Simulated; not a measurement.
These are results of an electronic-structure code, DFT PBE, scalar-relativistic, plane waves, PAW, not measurements. The screen uses 420 eV, coarse Γ-centred meshes (up to 0.6 Å⁻¹ on the start cell), Gaussian smearing of 0.2 eV, tolerances of 0.08 eV/Å and 0.8 GPa and 16 steps at most, with the symmetry of each start kept. No spin polarisation. Energies are free energies per atom, good to about 0.1 eV/atom between metallic cells, end volumes are rough, and groups of ends are read at 0.1 Å.

Two trial cells of Mg7Te, not yet relaxed:

A.

```cif
data_structure
_symmetry_space_group_name_H-M 'P-6m2'
_symmetry_Int_Tables_number 187
_cell_length_a 6.6329
_cell_length_b 6.6329
_cell_length_c 5.3735
_cell_angle_alpha 90.000
_cell_angle_beta 90.000
_cell_angle_gamma 120.000
_cell_volume 204.74
loop_
_atom_site_label
_atom_site_type_symbol
_atom_site_symmetry_multiplicity
_atom_site_Wyckoff_symbol
_atom_site_fract_x
_atom_site_fract_y
_atom_site_fract_z
_atom_site_occupancy
Mg1 Mg 3 k 0.16659 0.33319 0.50000 1
Mg2 Mg 3 j 0.83211 0.16789 0.00000 1
Mg3 Mg 1 c 0.33333 0.66667 0.00000 1
Te1 Te 1 f 0.66667 0.33333 0.50000 1
```

B.

```cif
data_structure
_symmetry_space_group_name_H-M 'P-6m2'
_symmetry_Int_Tables_number 187
_cell_length_a 5.9300
_cell_length_b 5.9300
_cell_length_c 4.8100
_cell_angle_alpha 90.000
_cell_angle_beta 90.000
_cell_angle_gamma 120.000
_cell_volume 146.48
loop_
_atom_site_label
_atom_site_type_symbol
_atom_site_symmetry_multiplicity
_atom_site_Wyckoff_symbol
_atom_site_fract_x
_atom_site_fract_y
_atom_site_fract_z
_atom_site_occupancy
Mg1 Mg 3 j 0.50000 0.00000 0.00000 1
Mg2 Mg 3 k 0.66660 0.83330 0.50000 1
Mg3 Mg 1 f 0.66667 0.33333 0.50000 1
Te1 Te 1 a 0.00000 0.00000 0.00000 1
```

Question: Which is lower as given, and which after relaxing?

Answer: As given, A is lower by 0.18 eV/atom. Relaxed, both reach the same group and a like arrangement, but the cells still differ (a = 6.364 Å, c = 5.324 Å against a = 6.280 Å, c = 5.592 Å), so at the screen's loose tolerances they are two strained forms of one type, 0.02 eV/atom apart, too close to order. A goes from P-6m2 at 25.6 Å³/atom to P-6m2 at 23.3 Å³/atom and gains 0.03 eV/atom. B goes from P-6m2 at 18.3 Å³/atom to P-6m2 at 23.9 Å³/atom and gains 0.23 eV/atom. The closest pair in A goes from Mg–Te and Mg–Mg at 3.29 Å to Mg–Mg at 3.07 Å. The closest pair in B goes from Mg–Te and Mg–Mg at 2.95 Å to Mg–Mg at 3.12 Å. At the end, in A: around Mg on a site of symmetry mm2 lie 10 Mg at 3.14–3.22 Å and 2 Te at 3.18 Å; Mg on a second site of symmetry mm2 has 10 Mg at 3.07–3.30 Å and 2 Te at 3.27 Å; Te is surrounded by 12 Mg at 3.18–3.27 Å; 1 more site not described.

These runs have no spin–orbit coupling, which can matter for Te.

Of two of the runs behind this (PBE cell relaxation; inputs of 8 atoms), the shorter took 11 s of wall time and the longer 24 s, on one thread of Intel Xeon 6975P-C (Granite Rapids). Launch command: `dft run input.yaml --threads 1 --pin off --max-ram 2560MiB --backend cpu --events-out ev --progress --plain --runs-dir out`. The hosts were shared, so the times are rough. The program was a development build.
